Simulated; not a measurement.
Computed with an electronic-structure code, DFT PBE, scalar-relativistic, plane waves, PAW. All cells share a 420 eV cutoff and Γ-centred k meshes spaced at most about 0.3 Å⁻¹ (about 0.25 or finer for metals, 2π included). No spin polarisation.

All energies are static (0 K, no zero-point motion).

Question: Order these relaxed structures of SrMgTa3Sb by energy, lowest first, with the energy over the lowest of them.
A.

Space group P2/m (No. 10). a = 5.750 Å, b = 4.675 Å, c = 6.019 Å, α = 90.00°, β = 115.65°, γ = 90.00°
```
atom  site  symmetry       x       y       z
  Sr    1c       2/m  0.0000  0.0000  0.5000
  Mg    1h       2/m  0.5000  0.5000  0.5000
  Ta    2m         m  0.3406  0.0000  0.1278
  Ta    1e       2/m  0.5000  0.5000  0.0000
  Sb    1b       2/m  0.0000  0.5000  0.0000
```

B.

Space group P-6 (No. 174). a = 5.659 Å, b = 5.659 Å, c = 5.004 Å, α = 90.00°, β = 90.00°, γ = 120.00°
```tsv
atom	site	symmetry	x	y	z
Sr	1e	-6..	0.6667	0.3333	0.0000
Mg	1c	-6..	0.3333	0.6667	0.0000
Ta	3k	m..	0.1364	0.8005	0.5000
Sb	1a	-6..	0.0000	0.0000	0.0000
```

Answer: A (0 meV/atom), B (35 meV/atom). Counting Mg, Sr or Ta atoms around Sb (for each partner element, those within 1.25 times its shortest distance or 1.15 times the sum of covalent radii, where it is the nearest in units of that sum or under 1.3; a plus sign parts groups by distance over the sum of covalent radii): A has Sb 6+6; B has Sb 9+3. Origin: A, invented; B, invented, then shaken at random and relaxed again. Even the lowest of the cells shown lies +0.24 eV/atom against the elements.

These runs have no spin–orbit coupling, which can matter for Sb and Ta. Cells relaxed within their symmetry can be saddle points. Some types were kept out of the candidates beforehand, so the set may lack a known form.
